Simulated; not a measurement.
Structure: PbSe as a GeS-type puckered monolayer (it has left that coordination), at its r2SCAN minimum. The sheet's in-plane cell has a = 4.386 Å, b = 4.384 Å (γ = 90.0°), and its outermost atoms lie 2.82 Å apart along the normal. Around Pb lie 5 Se at 2.79–3.11 Å; around Se lie 5 Pb at 2.79–3.11 Å.

```
Pb Se
1.0
     4.38570    0.00000    0.00000
     0.00000    4.38433    0.00000
     0.00000    0.00000   29.17809
Pb Se
2 2
Direct
  0.05114 0.00000 0.37387
  0.55114 0.50000 0.27730
  0.54886 0.50000 0.37289
  0.04886 0.00000 0.27828
```
The sheet repeats along a and b alone.

5 runs of the program on this cell differ in the functional (and in the settings that go with it). Levels are in eV from each run's valence top; v1 is the last filled band, c1 the first empty one.

Run A, mean stress -0.1 N/m (compression positive):

| point | v2 | v1 | c1 | c2 |
| --- | --- | --- | --- | --- |
| Γ | -1.64 | -0.53 | 2.44 | 4.44 |
| S | -1.70 | -1.70 | 4.41 | 4.41 |
| X | -0.22 | -0.22 | 2.10 | 2.10 |

Run B, mean stress +0.5 N/m (compression positive):

| point | v2 | v1 | c1 | c2 |
| --- | --- | --- | --- | --- |
| Γ | -1.41 | -0.42 | 1.87 | 3.97 |
| S | -1.48 | -1.48 | 3.69 | 3.69 |
| X | -0.24 | -0.24 | 1.56 | 1.56 |

Run C, mean stress 0.0 N/m (compression positive):

| point | v2 | v1 | c1 | c2 |
| --- | --- | --- | --- | --- |
| Γ | -1.49 | -0.46 | 2.19 | 4.47 |
| S | -1.56 | -1.56 | 4.04 | 4.04 |
| X | -0.21 | -0.21 | 1.90 | 1.90 |

Run D, mean stress -0.1 N/m (compression positive):

| point | v2 | v1 | c1 | c2 |
| --- | --- | --- | --- | --- |
| Γ | -1.74 | -0.62 | 3.05 | 4.92 |
| S | -1.80 | -1.80 | 5.03 | 5.03 |
| X | -0.27 | -0.27 | 2.67 | 2.67 |

Run E, mean stress -0.3 N/m (compression positive):

| point | v2 | v1 | c1 | c2 |
| --- | --- | --- | --- | --- |
| Γ | -1.77 | -0.62 | 3.26 | 5.24 |
| S | -1.83 | -1.83 | 5.27 | 5.27 |
| X | -0.24 | -0.24 | 2.92 | 2.92 |

**Question.** Match the runs to PBE, r2SCAN, HSE06, PBE0, r2SCAN0.

**Answer.** A is HSE06, B is PBE, C is r2SCAN, D is PBE0, E is r2SCAN0. In order of the gap: PBE 1.36, r2SCAN 1.72, HSE06 1.91, PBE0 2.45, r2SCAN0 2.71 eV.

No spin polarisation. The prototype was imposed, so other structures may be more stable.

Spin-orbit coupling is left out; in compounds of Pb, Bi, Tl or Hg it can lower a gap by up to about 1 eV, split its edges or invert the bands.

The program warns that its thresholds are loose for a hybrid's stress.

The meshes of the hybrids are coarse, so their gaps aren't converged to the digits shown.
